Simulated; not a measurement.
Two states of EuPt

```
Eu Pt
1.0
    -0.01466    2.78640    2.72759
     2.64303    0.11767    2.59527
     2.73986    2.75091    0.02084
Eu Pt
1 1
Direct
  0.00997 0.00132 0.95638
  0.50614 0.50014 0.49394
```

Single point with PBE, with U_eff = 2.41 eV on Eu f (all-electron-ortho-atomic projectors). Cutoff 420 eV, PAW datasets, 6×6×6 (shifted by 0, 0.5, 0.5 steps) k mesh, fermi-dirac filling (width 0.1 eV).

State A: no moments (no spin polarisation). State B: Eu1 up (collinear spin).

**Question.** Which state is lower, and how do they differ?

**Answer.** State B is lower by 3376.5 meV an atom at zero smearing.

```json
{"state": "A", "free energy (meV/atom)": "3376.5", "largest moment in a small sphere (μB)": "0.00", "net moment (μB/cell)": "0.00", "gap on mesh (eV)": "metal", "pressure (GPa)": "35.2", "largest force (eV/Å)": "1.33"}
{"state": "B", "free energy (meV/atom)": "0.0", "largest moment in a small sphere (μB)": "6.52", "net moment (μB/cell)": "6.82", "gap on mesh (eV)": "metal", "pressure (GPa)": "39.5", "largest force (eV/Å)": "1.32"}
```

Origin: a cell with some sites substituted, so it need not be a known compound. Caveats: the k mesh is coarse if the cell is a metal; atoms or cell far from equilibrium; open f shell without moments.

Of two timed runs behind this (inputs of 2 atoms), the shorter took 62 s of wall time and the longer 6.4 min, on one thread (processor not recorded). The program was a development build.
